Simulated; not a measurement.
YSi2Au2: what a change of scf.occupations, scf.max_iter does

Level of theory: PBEsol, no spin polarisation, scalar-relativistic; plane waves to 420 eV (PAW set soft_2), k-mesh 4×4×4. These are the settings of the reference run.

Cell:

```
cell
1.0
     6.3131   -2.1044    5.0802
    -2.1044   -6.3131   -5.0802
     2.1044    6.3131   -5.0802
Y Au Si
5 10 10
Direct
  0.6000 0.2000 0.4000
  0.0000 0.0000 0.0000
  0.2000 0.4000 0.8000
  0.4000 0.8000 0.6000
  0.8000 0.6000 0.2000
  0.3000 0.3500 0.4500
  0.7000 0.1500 0.0500
  0.9000 0.5500 0.8500
  0.1000 0.9500 0.6500
  0.5000 0.7500 0.2500
  0.7000 0.6500 0.5500
  0.1000 0.4500 0.1500
  0.3000 0.8500 0.9500
  0.5000 0.2500 0.7500
  0.9000 0.0500 0.3500
  0.4000 0.4126 0.2126
  0.8000 0.2126 0.8126
  0.0000 0.6126 0.6126
  0.2000 0.0126 0.4126
  0.6000 0.8126 0.0126
  0.4000 0.1874 0.9874
  0.8000 0.9874 0.5874
  0.0000 0.3874 0.3874
  0.2000 0.7874 0.1874
  0.6000 0.5874 0.7874
```

The reference run of this cell is solved again as a single point with these keys changed:

| key | reference run | changed run |
| --- | --- | --- |
| scf.occupations | {method: gaussian, width: 0.05} | {method: methfessel_paxton, width: 1.0} |
| scf.max_iter | not typed | 60 |

**Question.** How does the changed run end?

**Answer.** 

| quantity | reference run | changed run |
| --- | --- | --- |
| energy, changed less reference (meV an atom) | 0 | -0.5 |
| pressure (GPa) | 0.0 | -0.2 |
| largest force (eV/Å) | 0.03 | 0.02 |
| gap on the mesh (eV) | 0.00 | 0.00 |

The energy moves by 0.5 meV an atom (0.01 eV for the cell). It took 7 iterations.

Caveats: a single point, atoms not relaxed again.

Cost: of two timed runs behind this (inputs of 25 atoms), the shorter took 11 s of wall time and the longer 14 s, on 8 threads of Arm Neoverse V1. For example: PBEsol single point, 11 s. Launch command: `dft run input.yaml --threads 8 --pin off --max-ram 14336MiB --backend cpu --events-out ev --progress --plain --runs-dir out`. The hosts were shared, so the times are rough. The program was a development build.
